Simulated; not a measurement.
input.yaml

```yaml
crystal:
  lattice:
    - [3.6395355643, 0.0, 0.0]
    - [-1.8197677821, 3.1519302567, 0.0]
    - [0.0, 0.0, 11.6788107423]
  atoms:
    - { symbol: "Y", position: [1.0, 1.0, 1.0] }
    - { symbol: "Y", position: [1.0, 1.0, 0.5] }
    - { symbol: "Y", position: [0.3333333333, 0.6666666667, 0.25] }
    - { symbol: "Y", position: [0.6666666667, 0.3333333333, 0.75] }
hamiltonian:
  xc: blyp
  pseudopotentials:
    kind: paw
    paw:
      "Y": "pseudopotentials/Y.paw"
basis:
  ecutwfc: 420
  fft_grid_basis: typed
kpoints:
  mp_grid: { grid: [13, 13, 4], shift: [0, 0, 0] }
magnetization:
  spin_polarized: false
scf:
  occupations: { method: fermi_dirac, width: 0.1 }
```

Terminal output

```
Engine: dft, x86_64-unknown-linux-gnu
Pseudopotentials: kind: paw
Pseudopotential: Y, paw, valence charge 11, recommended cutoff 420 eV (normal) 
Functional definition: BLYP
  parameter beta = 0.0042
  parameter a = 0.04918
  parameter b = 0.132
  parameter c = 0.2533
  parameter d = 0.349
  exchange = b88_x(beta = beta)
  correlation = lyp_c(a = a, b = b, c = c, d = d)
Crystal: 4 atoms, lattice volume = 133.974 Å³
Basis set: ecut = 420 eV, 2583 PW (Γ), exchange–correlation on 50×50×160 points (8 copies of the dense FFT grid, shifted against one another)
Bands: 27, of which v1, the nominal top of the filled ones, is band 22 counted from 1 (21 counted from 0)
Symmetry: 24 space group operations
Space group: P63/mmc (ITA 194), of the structure as read, at distance tolerance 5.1e-5 Å
k-points: 63 of 676
Non-local potential: Y, projectors of the file, l = 0: 3, l = 1: 2, l = 2: 2, l = 3: 1
PAW form: soft (Blöchl's): semilocal exchange-correlation on the pseudo side does not see the compensation charge
PAW frozen core: Y, regenerated for the run's functional, and the local potential with it (the file was generated under x = pbe(κ = 0.804, μ = 0.2195149727645171), c = pbe(β = 0.06672455060314922))
PAW one-centre angular grid: Y, 590 points (default); XC on 64 Gauss nodes
Initial density: superposition of atomic densities (neutral atoms: chi_scale 0, normalization atom), corrected by the library's trained network
Initial wavefunctions: pseudopotential atomic-orbital guess
Functional: x = b88, c = lyp
SCF iter   1: F=—  HF=-15444.806112 eV  |F-HF|=—  |Δ(HF+E_count)|=         —  Δρ=4.37e-3  dr2=3.53e-2  ethr=1.77e-3  ⟨swp⟩=4.4  Hψ=15228  notcnv=0
automatic band count: the SCF goes on with 32 bands, as 27 were too few: the levels above may hold too much charge
SCF iter   2: F=—  HF=-15444.800536 eV  |F-HF|=—  |Δ(HF+E_count)|=   5.58e-3  Δρ=2.70e-3  dr2=1.44e-2  ethr=8.03e-5  ⟨swp⟩=1.0  Hψ=2531  notcnv=0
SCF iter   3: F=—  HF=-15444.798872 eV  |F-HF|=—  |Δ(HF+E_count)|=   1.66e-3  Δρ=5.67e-4  dr2=5.35e-4  ethr=3.27e-5  ⟨swp⟩=2.9  Hψ=3548  notcnv=0
SCF iter   4: F=—  HF=-15444.798968 eV  |F-HF|=—  |Δ(HF+E_count)|=   9.54e-5  Δρ=1.53e-4  dr2=6.89e-5  ethr=1.22e-6  ⟨swp⟩=2.0  Hψ=2384  notcnv=0
SCF iter   5: F=—  HF=-15444.798982 eV  |F-HF|=—  |Δ(HF+E_count)|=   1.48e-5  Δρ=4.68e-5  dr2=3.59e-6  ethr=1.57e-7  ⟨swp⟩=2.0  Hψ=2396  notcnv=0
SCF iter   6: F=—  HF=-15444.798985 eV  |F-HF|=—  |Δ(HF+E_count)|=   2.60e-6  Δρ=1.27e-5  dr2=2.65e-7  ethr=8.15e-9  ⟨swp⟩=2.0  Hψ=2434  notcnv=0
SCF iter   7: F=-15444.798985 eV  HF=-15444.798985 eV  |F-HF|=1.41e-8  |Δ(HF+E_count)|=   2.29e-7  Δρ=2.43e-6  dr2=6.68e-9  ethr=2.27e-10  ⟨swp⟩=2.0  Hψ=3677  notcnv=0
SCF 1 converged in 7 iterations: F = -15444.798985 eV  dr2 = 6.68e-9
SCF converged after 7 iterations
Free energy (F): -15444.798985 eV
Harris-Foulkes:  -15444.798985 eV  (|F-HF|=1.41e-8)
Internal energy: -15444.574454 eV  (E = F + TS)
E sigma→0 (E₀):  -15444.686719 eV
Entropy (-TS):   -0.224532 eV (-56.133 meV/atom)
Fermi energy:    9.626368 eV
--- Per-component energies (eV) ---
  E_band       = -479.916356
  E_kinetic    = 1219.158192
  E_local      = -2494.476172  (includes V_loc(G=0)·N_el)
  E_nonlocal   = 202.784373
  E_hartree    = 793.583133
  E_xc         = -681.196073
  E_vxc        = -779.666816  (∫ρ·V_xc dr)
  E_paw        = -11362.560171  (= ΣΔE_a)
  E_vpaw       = -214.882935  (= ΣTr[D̂ρ^β])
  E_aug_tail   = 0.000013  (compensation charges beyond the density's cutoff)
  E_ewald      = -3122.178057
  E_core_change = 0.310310  (= ΣΔE_core)
  E_smearing   = -0.224532  (= −TS)
  E_closure    = 0.000000  (closes the sum)
  Σ components = -15444.798985   (vs F -15444.798985, Δ=0.00e0)
```

Time and hardware: the run behind this (4 atoms in its input) took 3.1 s on 2 threads of Intel Xeon 6975P-C (Granite Rapids). The host was shared, so the time is rough. The program was a development build.
